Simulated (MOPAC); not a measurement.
# InAs at PM7: moving one setting at a time

Which settings matter? One reference run, then one change at a time; some changes are unwise on purpose.

Method: PM7, atoms fixed, no spin polarisation, in MOPAC 23.2.5.

## (1) The structure to begin with

The structure is trigonal, space group P3m1 (No. 156). Conventional cell: a = 4.316 Å, b = 4.316 Å, c = 24.600 Å, α = 90.00°, β = 90.00°, γ = 120.00°. In (site symmetry 3m) is surrounded by 3 As at 2.56 Å. Around As (site symmetry 3m) lie 3 In at 2.56 Å.

As a file:

```xyz
2
Lattice="4.3156 0.0000 0.0000 -2.1578 3.7374 0.0000 0.0000 0.0000 24.6000" Properties=species:S:1:pos:R:3 pbc="T T T"
In    0.0000    2.4916    7.8977
As    2.1578    1.2458    8.5023
```

The cell holds a single layer (honeycomb monolayer) with vacuum along c; the form is built, and need not be the compound's stable one.

## (2) The reference run

The gap of PM6 and PM7 is a difference of Hartree-Fock-like orbital energies, with no screening; it often comes out too large, and it hangs on the parameters.

Contents of run.mop:

```
PM7 1SCF GRADIENTS AUX(PRECISION=6) THREADS=1
crystal as a cluster of 3x3x1 conventional cells

In 0.000000 1 2.491596 1 7.897694 1
As 2.157785 1 1.245798 1 8.502306 1
In -2.157785 1 6.228990 1 7.897694 1
As -0.000000 1 4.983192 1 8.502306 1
In -4.315571 1 9.966384 1 7.897694 1
As -2.157785 1 8.720586 1 8.502306 1
In 4.315571 1 2.491596 1 7.897694 1
As 6.473356 1 1.245798 1 8.502306 1
In 2.157785 1 6.228990 1 7.897694 1
As 4.315571 1 4.983192 1 8.502306 1
In -0.000000 1 9.966384 1 7.897694 1
As 2.157785 1 8.720586 1 8.502306 1
In 8.631141 1 2.491596 1 7.897694 1
As 10.788927 1 1.245798 1 8.502306 1
In 6.473356 1 6.228990 1 7.897694 1
As 8.631141 1 4.983192 1 8.502306 1
In 4.315571 1 9.966384 1 7.897694 1
As 6.473356 1 8.720586 1 8.502306 1
Tv 12.946712 1 0.000000 1 0.000000 1
Tv -6.473356 1 11.212181 1 0.000000 1
```

The run is started by

```sh
$ mopac run.mop
```

The program printed (excerpt; [...] marks lines left out):

```text
[...]
           Empirical Formula: In9 As9  =    18 atoms
[...]
     SCF FIELD WAS ACHIEVED
[...]
                                                       MOPAC v23.2.5 Linux
          FINAL HEAT OF FORMATION =        202.09720 KCAL/MOL =     845.57470 KJ/MOL
          GRADIENT NORM           =         92.88367          =       21.89289 PER ATOM
          IONIZATION POTENTIAL    =          7.278231 EV
          HOMO LUMO ENERGIES (EV) =         -7.278 -0.886
          NO. OF FILLED LEVELS    =         36
          MOLECULAR WEIGHT        =       1707.6744         POINT GROUP:  Cs
          SCF CALCULATIONS        =          1
          WALL-CLOCK TIME         =      0.570 SECONDS
          COMPUTATION TIME        =      0.571 SECONDS
[...]
                             CARTESIAN COORDINATES
   1   In        0.000000000     2.491596000     7.897694000
   2   As        2.157785000     1.245798000     8.502306000
   3   In       -2.157785000     6.228990000     7.897694000
   4   As       -0.000000000     4.983192000     8.502306000
   5   In       -4.315571000     9.966384000     7.897694000
   6   As       -2.157785000     8.720586000     8.502306000
   7   In        4.315571000     2.491596000     7.897694000
   8   As        6.473356000     1.245798000     8.502306000
   9   In        2.157785000     6.228990000     7.897694000
  10   As        4.315571000     4.983192000     8.502306000
  11   In       -0.000000000     9.966384000     7.897694000
  12   As        2.157785000     8.720586000     8.502306000
  13   In        8.631141000     2.491596000     7.897694000
[...]
              NET ATOMIC CHARGES AND DIPOLE CONTRIBUTIONS
  ATOM NO.   TYPE          CHARGE      No. of ELECS.   s-Pop       p-Pop       d-Pop
    1         In           0.564011        2.4360     0.42855     2.00744
    2         As          -0.563997        5.5640     1.52690     3.94680     0.09031
    3         In           0.564007        2.4360     0.42855     2.00744
    4         As          -0.564035        5.5640     1.52690     3.94682     0.09031
    5         In           0.564016        2.4360     0.42855     2.00743
    6         As          -0.564021        5.5640     1.52690     3.94681     0.09031
    7         In           0.564014        2.4360     0.42855     2.00743
    8         As          -0.563989        5.5640     1.52690     3.94679     0.09030
    9         In           0.564009        2.4360     0.42855     2.00744
   10         As          -0.564021        5.5640     1.52690     3.94681     0.09031
   11         In           0.564014        2.4360     0.42855     2.00743
   12         As          -0.564012        5.5640     1.52690     3.94681     0.09031
[...]
 * JOB ENDED NORMALLY *
[...]
```

It took 0.63 s on 1 thread of Arm Neoverse V1, shared host; peak memory 0.014 GiB.

Gap 6.39 eV. The 18 atoms of the cluster fold only a few k-points onto the zone centre, so gap and energy may not be converged in the cluster's size.

## (3) Change: CUTOFP = 40

run.mop, as its differences from that of step 2:

```diff
@@ -1,2 +1,2 @@
-PM7 1SCF GRADIENTS AUX(PRECISION=6) THREADS=1
+PM7 1SCF CUTOFP=40 GRADIENTS AUX(PRECISION=6) THREADS=1
 crystal as a cluster of 3x3x1 conventional cells
```

The run is started by

```sh
$ mopac run.mop
```

The program printed (excerpt; [...] marks lines left out):

```text
[...]
           Empirical Formula: In9 As9  =    18 atoms
[...]
     SCF FIELD WAS ACHIEVED
[...]
                                                       MOPAC v23.2.5 Linux
          FINAL HEAT OF FORMATION =        202.35215 KCAL/MOL =     846.64139 KJ/MOL
          GRADIENT NORM           =         92.56622          =       21.81807 PER ATOM
          IONIZATION POTENTIAL    =          7.276984 EV
          HOMO LUMO ENERGIES (EV) =         -7.277 -0.885
          NO. OF FILLED LEVELS    =         36
          MOLECULAR WEIGHT        =       1707.6744         POINT GROUP:  Cs
          SCF CALCULATIONS        =          1
          WALL-CLOCK TIME         =      0.594 SECONDS
          COMPUTATION TIME        =      0.593 SECONDS
[...]
              NET ATOMIC CHARGES AND DIPOLE CONTRIBUTIONS
  ATOM NO.   TYPE          CHARGE      No. of ELECS.   s-Pop       p-Pop       d-Pop
    1         In           0.563485        2.4365     0.42865     2.00787
    2         As          -0.563471        5.5635     1.52681     3.94639     0.09027
    3         In           0.563481        2.4365     0.42865     2.00787
    4         As          -0.563509        5.5635     1.52682     3.94641     0.09028
    5         In           0.563490        2.4365     0.42865     2.00786
    6         As          -0.563495        5.5635     1.52682     3.94641     0.09027
    7         In           0.563488        2.4365     0.42865     2.00786
    8         As          -0.563463        5.5635     1.52681     3.94638     0.09027
    9         In           0.563483        2.4365     0.42865     2.00787
   10         As          -0.563495        5.5635     1.52682     3.94640     0.09027
   11         In           0.563489        2.4365     0.42865     2.00786
   12         As          -0.563486        5.5635     1.52681     3.94640     0.09027
[...]
 * JOB ENDED NORMALLY *
[...]
```

Wall time 0.66 s (1 thread of Arm Neoverse V1, shared host); peak memory 0.014 GiB.

Against the reference run the gap moves by 0.00 eV and the energy by +0.6 meV/atom.

## (4) Change: method = MNDOD

run.mop, as its differences from that of step 3:

```diff
@@ -1,2 +1,2 @@
-PM7 1SCF CUTOFP=40 GRADIENTS AUX(PRECISION=6) THREADS=1
+MNDOD 1SCF GRADIENTS AUX(PRECISION=6) THREADS=1
 crystal as a cluster of 3x3x1 conventional cells
```

The run is started by

```sh
$ mopac run.mop
```

The program printed:

```text
[... start of the log left out ...]
    10        As          4.3156      4.9832      8.5023
    11        In         -0.0000      9.9664      7.8977
    12        As          2.1578      8.7206      8.5023
    13        In          8.6311      2.4916      7.8977
    14        As         10.7889      1.2458      8.5023
    15        In          6.4734      6.2290      7.8977
    16        As          8.6311      4.9832      8.5023
    17        In          4.3156      9.9664      7.8977
    18        As          6.4734      8.7206      8.5023

 DATA ARE NOT AVAILABLE FOR ELEMENT NO. 33
 DATA ARE NOT AVAILABLE FOR ELEMENT NO. 49

          SOME ELEMENTS HAVE BEEN SPECIFIED FOR WHICH
          NO PARAMETERS ARE AVAILABLE.  CALCULATION STOPPED.

          Parameters for some elements are missing

           Empirical Formula: In9 As9  =    18 atoms

 ******************************************************************************
 *                                                                            *
 *     Error and normal termination messages reported in this calculation     *
 *                                                                            *
 * Parameters for some elements are missing                                   *
 * JOB ENDED NORMALLY                                                         *
 *                                                                            *
 ******************************************************************************

 TOTAL JOB TIME:             0.01 SECONDS

 == MOPAC DONE ==
```

It took 0.05 s on 1 thread of Arm Neoverse V1, shared host; peak memory 0.014 GiB.

The program refused the job: «Parameters for some elements are missing».

## (5) Change: method = MNDO

run.mop, as its differences from that of step 4:

```diff
@@ -1,2 +1,2 @@
-MNDOD 1SCF GRADIENTS AUX(PRECISION=6) THREADS=1
+MNDO 1SCF GRADIENTS AUX(PRECISION=6) THREADS=1
 crystal as a cluster of 3x3x1 conventional cells
```

The run is started by

```sh
$ mopac run.mop
```

The program printed (excerpt; [...] marks lines left out):

```text
[...]
           Empirical Formula: In9 As9  =    18 atoms
[...]
     SCF FIELD WAS ACHIEVED
[...]
                                                       MOPAC v23.2.5 Linux
          FINAL HEAT OF FORMATION =       -326.47065 KCAL/MOL =   -1365.95321 KJ/MOL
          GRADIENT NORM           =         55.89510          =       13.17460 PER ATOM
          IONIZATION POTENTIAL    =          9.786423 EV
          HOMO LUMO ENERGIES (EV) =         -9.786 -6.270
          NO. OF FILLED LEVELS    =         36
          MOLECULAR WEIGHT        =       1707.6744         POINT GROUP:  Cs
          SCF CALCULATIONS        =          1
          WALL-CLOCK TIME         =      0.172 SECONDS
          COMPUTATION TIME        =      0.168 SECONDS
[...]
              NET ATOMIC CHARGES AND DIPOLE CONTRIBUTIONS
  ATOM NO.   TYPE          CHARGE      No. of ELECS.   s-Pop       p-Pop
    1         In           0.833740        2.1663     1.24081     0.92545
    2         As          -0.833732        5.8337     1.89949     3.93424
    3         In           0.833801        2.1662     1.24117     0.92503
    4         As          -0.833872        5.8339     1.89985     3.93402
    5         In           0.833761        2.1662     1.24063     0.92560
    6         As          -0.833695        5.8337     1.89970     3.93400
    7         In           0.833642        2.1664     1.24056     0.92580
    8         As          -0.833874        5.8339     1.89941     3.93447
    9         In           0.833795        2.1662     1.24104     0.92516
   10         As          -0.833685        5.8337     1.89972     3.93397
   11         In           0.833782        2.1662     1.24065     0.92557
   12         As          -0.833721        5.8337     1.89961     3.93411
[...]
 * JOB ENDED NORMALLY *
[...]
```

Wall time 0.22 s (1 thread of Arm Neoverse V1, shared host); peak memory 0.014 GiB.

Totals of another method or basis aren't compared here.

## (6) Change: method = RM1

run.mop, as its differences from that of step 5:

```diff
@@ -1,2 +1,2 @@
-MNDO 1SCF GRADIENTS AUX(PRECISION=6) THREADS=1
+RM1 1SCF GRADIENTS AUX(PRECISION=6) THREADS=1
 crystal as a cluster of 3x3x1 conventional cells
```

The run is started by

```sh
$ mopac run.mop
```

The program printed:

```text
[... start of the log left out ...]
    10        As          4.3156      4.9832      8.5023
    11        In         -0.0000      9.9664      7.8977
    12        As          2.1578      8.7206      8.5023
    13        In          8.6311      2.4916      7.8977
    14        As         10.7889      1.2458      8.5023
    15        In          6.4734      6.2290      7.8977
    16        As          8.6311      4.9832      8.5023
    17        In          4.3156      9.9664      7.8977
    18        As          6.4734      8.7206      8.5023

 DATA ARE NOT AVAILABLE FOR ELEMENT NO. 33
 DATA ARE NOT AVAILABLE FOR ELEMENT NO. 49

          SOME ELEMENTS HAVE BEEN SPECIFIED FOR WHICH
          NO PARAMETERS ARE AVAILABLE.  CALCULATION STOPPED.

          Parameters for some elements are missing

           Empirical Formula: In9 As9  =    18 atoms

 ******************************************************************************
 *                                                                            *
 *     Error and normal termination messages reported in this calculation     *
 *                                                                            *
 * Parameters for some elements are missing                                   *
 * JOB ENDED NORMALLY                                                         *
 *                                                                            *
 ******************************************************************************

 TOTAL JOB TIME:             0.00 SECONDS

 == MOPAC DONE ==
```

Run time: 0.05 s. Hardware: 1 thread of Arm Neoverse V1, shared host; peak memory 0.014 GiB.

The program refused the job: «Parameters for some elements are missing».

## (7) Change: CHARGE = 2

run.mop, as its differences from that of step 6:

```diff
@@ -1,2 +1,2 @@
-RM1 1SCF GRADIENTS AUX(PRECISION=6) THREADS=1
+PM7 1SCF CHARGE=2 GRADIENTS AUX(PRECISION=6) THREADS=1
 crystal as a cluster of 3x3x1 conventional cells
```

The run is started by

```sh
$ mopac run.mop
```

The program printed:

```text
[... start of the log left out ...]
                              PM7 CALCULATION RESULTS

 *******************************************************************************
 *  PM7        - The PM7 Hamiltonian to be used
 *
 *
 *
 *                 CHARGE ON SYSTEM = +2
 *
 *
 *

          INFINITE SYSTEMS MUST HAVE A ZERO CHARGE ON THE UNIT CELL

          Unit cell has a charge. Correct fault and re-submit
 *
 *  Errors detected in keywords.  Job stopped here to avoid wasting time.
 *
 *******************************************************************************

 ******************************************************************************
 *                                                                            *
 *     Error and normal termination messages reported in this calculation     *
 *                                                                            *
 * Unit cell has a charge. Correct fault and re-submit                        *
 * JOB ENDED NORMALLY                                                         *
 *                                                                            *
 ******************************************************************************

 TOTAL JOB TIME:             0.00 SECONDS

 == MOPAC DONE ==
```

Wall time 0.05 s (1 thread of Arm Neoverse V1, shared host); peak memory 0.014 GiB.

The program refused the job: «Unit cell has a charge. Correct fault and re-submit».

## (8) Change: cluster = 1x1x1

Contents of run.mop:

```
PM7 1SCF GRADIENTS AUX(PRECISION=6) THREADS=1
crystal as a cluster of 1x1x1 conventional cells

In 0.000000 1 2.491596 1 7.897694 1
As 2.157785 1 1.245798 1 8.502306 1
Tv 4.315571 1 0.000000 1 0.000000 1
Tv -2.157785 1 3.737394 1 0.000000 1
```

The run is started by

```sh
$ mopac run.mop
```

The program printed (excerpt; [...] marks lines left out):

```text
[...]
           Empirical Formula: In As  =     2 atoms
[...]
     SCF FIELD WAS ACHIEVED
[...]
                                                       MOPAC v23.2.5 Linux
          FINAL HEAT OF FORMATION =        251.58787 KCAL/MOL =    1052.64365 KJ/MOL
          GRADIENT NORM           =        186.32644          =       131.75269 PER ATOM
          IONIZATION POTENTIAL    =          7.328055 EV
          HOMO LUMO ENERGIES (EV) =         -7.328 -0.209
          NO. OF FILLED LEVELS    =          4
          MOLECULAR WEIGHT        =        189.7416         POINT GROUP:  C*v
          SCF CALCULATIONS        =          1
          WALL-CLOCK TIME         =      0.055 SECONDS
          COMPUTATION TIME        =      0.058 SECONDS
[...]
                             CARTESIAN COORDINATES
   1   In        0.000000000     2.491596000     7.897694000
   2   As        2.157785000     1.245798000     8.502306000
           Empirical Formula: In As  =     2 atoms
[...]
              NET ATOMIC CHARGES AND DIPOLE CONTRIBUTIONS
  ATOM NO.   TYPE          CHARGE      No. of ELECS.   s-Pop       p-Pop       d-Pop
    1         In           0.619539        2.3805     0.22917     2.15129
    2         As          -0.619539        5.6195     1.78513     3.42078     0.41364
[...]
 * JOB ENDED NORMALLY *
[...]
```

It took 0.1 s on 1 thread of Arm Neoverse V1, shared host; peak memory 0.014 GiB.

Against the reference run the gap moves by +0.73 eV and the energy by +4968.1 meV/atom. One cell at the zone centre alone can't describe the crystal. The state is unphysical (a heat of formation of +126 kcal/mol an atom), so these numbers say nothing of the crystal.

## (9) Change: cluster = 4x4x1

Contents of run.mop:

```
PM7 1SCF GRADIENTS AUX(PRECISION=6) THREADS=1
crystal as a cluster of 4x4x1 conventional cells

In 0.000000 1 2.491596 1 7.897694 1
As 2.157785 1 1.245798 1 8.502306 1
In -2.157785 1 6.228990 1 7.897694 1
As -0.000000 1 4.983192 1 8.502306 1
In -4.315571 1 9.966384 1 7.897694 1
As -2.157785 1 8.720586 1 8.502306 1
In -6.473356 1 13.703777 1 7.897694 1
As -4.315571 1 12.457979 1 8.502306 1
In 4.315571 1 2.491596 1 7.897694 1
As 6.473356 1 1.245798 1 8.502306 1
In 2.157785 1 6.228990 1 7.897694 1
As 4.315571 1 4.983192 1 8.502306 1
In 0.000000 1 9.966384 1 7.897694 1
As 2.157785 1 8.720586 1 8.502306 1
In -2.157785 1 13.703777 1 7.897694 1
As -0.000000 1 12.457979 1 8.502306 1
In 8.631141 1 2.491596 1 7.897694 1
As 10.788927 1 1.245798 1 8.502306 1
In 6.473356 1 6.228990 1 7.897694 1
As 8.631141 1 4.983192 1 8.502306 1
In 4.315571 1 9.966384 1 7.897694 1
As 6.473356 1 8.720586 1 8.502306 1
In 2.157785 1 13.703777 1 7.897694 1
As 4.315571 1 12.457979 1 8.502306 1
In 12.946712 1 2.491596 1 7.897694 1
As 15.104497 1 1.245798 1 8.502306 1
In 10.788927 1 6.228990 1 7.897694 1
As 12.946712 1 4.983192 1 8.502306 1
In 8.631141 1 9.966384 1 7.897694 1
As 10.788927 1 8.720586 1 8.502306 1
In 6.473356 1 13.703777 1 7.897694 1
As 8.631141 1 12.457979 1 8.502306 1
Tv 17.262283 1 0.000000 1 0.000000 1
Tv -8.631141 1 14.949575 1 0.000000 1
```

The run is started by

```sh
$ mopac run.mop
```

The program printed (excerpt; [...] marks lines left out):

```text
[...]
           Empirical Formula: In16 As16  =    32 atoms
[...]
     SCF FIELD WAS ACHIEVED
[...]
                                                       MOPAC v23.2.5 Linux
          FINAL HEAT OF FORMATION =        370.60285 KCAL/MOL =    1550.60234 KJ/MOL
          GRADIENT NORM           =        124.01837          =       21.92356 PER ATOM
          IONIZATION POTENTIAL    =          7.432311 EV
          HOMO LUMO ENERGIES (EV) =         -7.432 -0.900
          NO. OF FILLED LEVELS    =         64
          MOLECULAR WEIGHT        =       3035.8656         POINT GROUP:  Cs
          SCF CALCULATIONS        =          1
          WALL-CLOCK TIME         =      1.742 SECONDS
          COMPUTATION TIME        =      1.737 SECONDS
[...]
              NET ATOMIC CHARGES AND DIPOLE CONTRIBUTIONS
  ATOM NO.   TYPE          CHARGE      No. of ELECS.   s-Pop       p-Pop       d-Pop
    1         In           0.567165        2.4328     0.44580     1.98704
    2         As          -0.567165        5.5672     1.52242     3.95445     0.09029
    3         In           0.567165        2.4328     0.44580     1.98704
    4         As          -0.567165        5.5672     1.52242     3.95445     0.09029
    5         In           0.567165        2.4328     0.44580     1.98704
    6         As          -0.567165        5.5672     1.52242     3.95445     0.09029
    7         In           0.567165        2.4328     0.44580     1.98704
    8         As          -0.567165        5.5672     1.52242     3.95445     0.09029
    9         In           0.567165        2.4328     0.44580     1.98704
   10         As          -0.567165        5.5672     1.52242     3.95445     0.09029
   11         In           0.567165        2.4328     0.44580     1.98704
   12         As          -0.567165        5.5672     1.52242     3.95445     0.09029
[...]
 * JOB ENDED NORMALLY *
[...]
```

Run time: 1.9 s. Hardware: 1 thread of Arm Neoverse V1, shared host; peak memory 0.019 GiB.

Against the reference run the gap moves by +0.14 eV and the energy by +15.3 meV/atom. Another cluster folds other k-points onto the zone centre, and changes which images the real-space sums reach.

## (10) Results

| change | ends | gap (eV) | energy (meV/atom) | pressure (GPa) | time |
| --- | --- | --- | --- | --- | --- |
| none | converged | 6.39 | 0 | – | 0.63 s |
| CUTOFP = 40 | converged | 0.00 | +0.6 | – | 0.66 s |
| method = MNDOD | refused | – | – | – | 0.05 s |
| method = MNDO | converged | -2.88 | – | – | 0.22 s |
| method = RM1 | refused | – | – | – | 0.05 s |
| CHARGE = 2 | refused | – | – | – | 0.05 s |
| cluster = 1x1x1 | converged | +0.73 | +4968.1 | – | 0.1 s |
| cluster = 4x4x1 | converged | +0.14 | +15.3 | – | 1.9 s |

The first row holds values, the others changes from it. Keys are the program's: temperature in eV (tblite) or K (CP2K), cutoffs in Ry, CUTOFP in Å. Among the numerical settings, cluster = 1x1x1 moves the energy most (+4968.1 meV/atom). 3 of the 7 changes gave no result. The changed runs test settings; they are no properties of the crystal.
